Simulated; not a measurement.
SrMg2Se3 as one 6-atom ordering (I4/mmm) on the rocksalt lattice at its r2SCAN geometry, run at 3 levels of theory. No magnetic order. The prototype was imposed, so other structures may be more stable.

The PBE+SOC input:
```yaml
crystal:
  lattice:
    - [-2.0766495369, 2.0766495369, 8.4917905512]
    - [2.0766495369, -2.0766495369, 8.4917905512]
    - [2.0766495369, 2.0766495369, -8.4917905512]
  atoms:
    - { symbol: Mg, position: [0.8304757361, 0.8304757361, 0.0] }
    - { symbol: Se, position: [0.6760337927, 0.6760337927, 0.0] }
    - { symbol: Mg, position: [0.1695242639, 0.1695242639, 0.0] }
    - { symbol: Se, position: [0.0, 0.0, 0.0] }
    - { symbol: Sr, position: [0.5, 0.5, 0.0] }
    - { symbol: Se, position: [0.3239662073, 0.3239662073, 0.0] }
kpoints:
  mp_grid: { grid: [8, 8, 8] }
  band_path:
    path:
      - [0.0, 0.0, 0.0]
      - [0.0, 0.0, 0.5]
      - [0.25, 0.25, 0.25]
      - [0.0, 0.5, 0.0]
      - [0.5, 0.5, -0.5]
      - [0.2649509187, 0.7350490813, -0.2649509187]
      - [-0.2649509187, 0.2649509187, 0.2649509187]
      - [-0.0299018374, 0.0299018374, 0.5]
      - [0.5, 0.5, -0.0299018374]
    npoints: 1
hamiltonian:
  xc: pbe
scf:
  occupations: { method: fixed }
  n_extra_bands: 10
magnetization:
  noncollinear: true
  spin_orbit: true
output:
  forces: true
  stress: true
  eigenvalues: true
```

Main results, then, where recorded, the levels near the gap in eV from the Fermi energy (columns number the bands from 0), one row a point of the path (Γ, X, P, N, M, S, S₀, R, G):
```
Crystal: 6 atoms, lattice volume = 146.482 Å³
Symmetry: 16 space group operations + 16 with time reversal
Magnetic group: BNS 139.532 (UNI 1192)
```
```
Basis set: ecut = 420 eV, 2817 PW (Γ), FFT grids on a1+a3, a2+a3, a3
k-points: 59 of 512
SCF 1 converged in 10 iterations: F = -23808.725897 eV  dr2 = 9.14e-9
Free energy (F): -23808.725897 eV
Fermi energy:    7.068825 eV
--- Forces (eV/Å), atoms counted from 1 ---
  atom   1  Mg      0.00000      0.00000      0.04645
  atom   2  Se      0.00000      0.00000    -0.00733
  atom   3  Mg      0.00000      0.00000    -0.04645
  atom   4  Se      0.00000      0.00000      0.00000
  atom   5  Sr      0.00000      0.00000      0.00000
  atom   6  Se      0.00000      0.00000      0.00733
--- Stress (GPa, compression-positive) ---
        0.748061       0.000000       0.000000
        0.000000       0.748061       0.000000
        0.000000       0.000000       0.942583
  P = ⅓ Tr σ = 0.8129 GPa (8.129 kbar)
```
```tsv
band_70	band_71	band_72	band_73	band_74	band_75	band_76	band_77	band_78	band_79	band_80	band_81	band_82	band_83
-0.766	-0.766	-0.639	-0.639	-0.184	-0.184	0.000	0.000	1.470	1.470	2.268	2.268	3.171	3.171
-2.035	-2.035	-1.570	-1.570	-1.435	-1.435	-1.004	-1.004	1.949	1.949	2.806	2.806	3.462	3.462
-1.909	-1.909	-1.760	-1.760	-1.229	-1.229	-1.177	-1.177	2.122	2.122	3.170	3.170	3.193	3.193
-1.200	-1.200	-0.969	-0.969	-0.715	-0.715	-0.686	-0.686	3.354	3.354	4.180	4.180	4.569	4.569
-0.674	-0.674	-0.652	-0.652	-0.448	-0.448	-0.370	-0.370	2.229	2.229	2.279	2.279	3.241	3.241
-1.312	-1.312	-0.850	-0.850	-0.717	-0.717	-0.633	-0.633	3.458	3.458	3.604	3.604	5.150	5.150
-1.312	-1.312	-0.850	-0.850	-0.717	-0.717	-0.633	-0.633	3.458	3.458	3.604	3.604	5.150	5.150
-1.987	-1.987	-1.591	-1.591	-1.433	-1.433	-1.040	-1.040	1.994	1.994	2.858	2.858	3.473	3.473
-1.987	-1.987	-1.591	-1.591	-1.433	-1.433	-1.040	-1.040	1.994	1.994	2.858	2.858	3.473	3.473
```

With PBE+SOC the gap is 1.47 eV and direct, at Γ.

Q: In the first input these blocks are replaced (the band path and keys that only write files left aside):
```yaml
kpoints:
  mp_grid: { grid: [6, 6, 6] }
hamiltonian:
  xc: hse06
scf:
  occupations: { method: fixed }
  n_extra_bands: 5
```
(magnetization left out)
What comes out?

A:
```
Basis set: ecut = 420 eV, 2817 PW (Γ), FFT grids on a1+a3, a2+a3, a3
k-points: 30 of 216
SCF 1 stopped early in 3 iterations: F = -23807.537743 eV  dr2 = 7.50e-5
Exchange kernel: α = 0.2500, screened, ω = 0.2079 Å⁻¹, Wigner–Seitz truncation, v(0) = 1046.8737 eV·Å³, q-mesh 6×6×6
SCF 2 stopped early in 8 iterations: F = -23815.824360 eV  dr2 = 2.64e-6
hybrid outer 1: dexx = +1.630e-2 eV, tail = 1.53e-4 eV
SCF 3 converged in 6 iterations: F = -23815.824663 eV  dr2 = 5.48e-10
hybrid outer 2: dexx = +8.535e-7 eV, tail = 4.60e-8 eV, Δε = 3.24e-3 eV, ΔF = 5.90e-4 eV/Å
Free energy (F): -23815.824663 eV
Fermi energy:    6.356492 eV
--- Forces (eV/Å), atoms counted from 1 ---
  atom   1  Mg      0.00000      0.00000    -0.01055
  atom   2  Se      0.00000      0.00000      0.01797
  atom   3  Mg      0.00000      0.00000      0.01055
  atom   4  Se      0.00000      0.00000      0.00000
  atom   5  Sr      0.00000      0.00000      0.00000
  atom   6  Se      0.00000      0.00000    -0.01797
--- Stress (GPa, compression-positive) ---
       -0.217564       0.000000       0.000000
        0.000000      -0.217564       0.000000
        0.000000       0.000000      -0.266010
  P = ⅓ Tr σ = -0.2337 GPa (-2.337 kbar)
```
```tsv
band_35	band_36	band_37	band_38	band_39	band_40	band_41
-0.859	-0.414	0.000	0.000	2.495	3.265	4.215
-2.086	-1.541	-1.489	-1.011	2.936	3.795	4.525
-1.903	-1.729	-1.219	-1.219	3.098	4.206	4.206
-1.126	-0.823	-0.650	-0.594	4.362	5.238	5.676
-0.459	-0.459	-0.424	-0.424	3.217	3.273	4.318
-1.239	-0.658	-0.640	-0.592	4.491	4.615	6.260
-1.239	-0.658	-0.640	-0.592	4.491	4.615	6.260
-2.070	-1.563	-1.485	-1.045	2.983	3.851	4.538
-2.070	-1.563	-1.485	-1.045	2.983	3.851	4.538
```
With HSE06 the gap is 2.49 eV and direct, at Γ. The mean stress, -0.2 GPa, is small, and the program warns that its thresholds are loose for a hybrid's stress.

PBE0. Against the first input these blocks differ (the band path and keys that only write files left aside):
```yaml
kpoints:
  mp_grid: { grid: [6, 6, 6] }
hamiltonian:
  xc: pbe0
scf:
  occupations: { method: fixed }
  n_extra_bands: 5
```
(magnetization left out)

```
Basis set: ecut = 420 eV, 2817 PW (Γ), FFT grids on a1+a3, a2+a3, a3
k-points: 30 of 216
SCF 1 stopped early in 3 iterations: F = -23807.537967 eV  dr2 = 7.45e-5
Exchange kernel: α = 0.2500, full range, Wigner–Seitz truncation, v(0) = 32446.5883 eV·Å³, q-mesh 6×6×6
SCF 2 stopped early in 7 iterations: F = -23815.772562 eV  dr2 = 2.20e-6
hybrid outer 1: dexx = +2.323e-2 eV, tail = 1.86e-4 eV
SCF 3 converged in 5 iterations: F = -23815.773008 eV  dr2 = 3.15e-9
hybrid outer 2: dexx = +2.255e-6 eV, tail = 8.58e-8 eV, Δε = 3.57e-3 eV, ΔF = 3.93e-3 eV/Å
SCF 4 converged in 2 iterations: F = -23815.773008 eV  dr2 = 1.42e-10
hybrid outer 3: dexx = +6.727e-10 eV, tail = 6.56e-10 eV, Δε = 1.21e-4 eV, ΔF = 4.65e-5 eV/Å
Free energy (F): -23815.773008 eV
Fermi energy:    6.013428 eV
--- Forces (eV/Å), atoms counted from 1 ---
  atom   1  Mg      0.00000      0.00000    -0.01133
  atom   2  Se      0.00000      0.00000      0.01324
  atom   3  Mg      0.00000      0.00000      0.01133
  atom   4  Se      0.00000      0.00000      0.00000
  atom   5  Sr      0.00000      0.00000      0.00000
  atom   6  Se      0.00000      0.00000    -0.01324
--- Stress (GPa, compression-positive) ---
       -0.213579       0.000000       0.000000
        0.000000      -0.213579       0.000000
        0.000000       0.000000      -0.265053
  P = ⅓ Tr σ = -0.2307 GPa (-2.307 kbar)
```
```tsv
band_35	band_36	band_37	band_38	band_39	band_40	band_41
-0.881	-0.417	0.000	0.000	3.125	3.943	4.916
-2.136	-1.568	-1.532	-1.036	3.619	4.474	5.235
-1.937	-1.763	-1.252	-1.252	3.784	4.892	4.892
-1.159	-0.845	-0.667	-0.609	5.033	5.923	6.378
-0.472	-0.472	-0.439	-0.439	3.894	3.958	4.994
-1.273	-0.674	-0.658	-0.607	5.170	5.286	6.960
-1.273	-0.674	-0.658	-0.607	5.170	5.286	6.960
-2.117	-1.591	-1.529	-1.070	3.667	4.530	5.248
-2.117	-1.591	-1.529	-1.070	3.667	4.530	5.248
```

PBE0 gives a direct gap of 3.13 eV at Γ. The mean stress, -0.2 GPa, is small, and the program warns that its thresholds are loose for a hybrid's stress.

Small level splittings and stresses of the hybrids carry the error of their coarser meshes.

Totals of different functionals, or with and without spin-orbit coupling, can't be compared.

Only the levels marked +SOC include spin-orbit coupling.
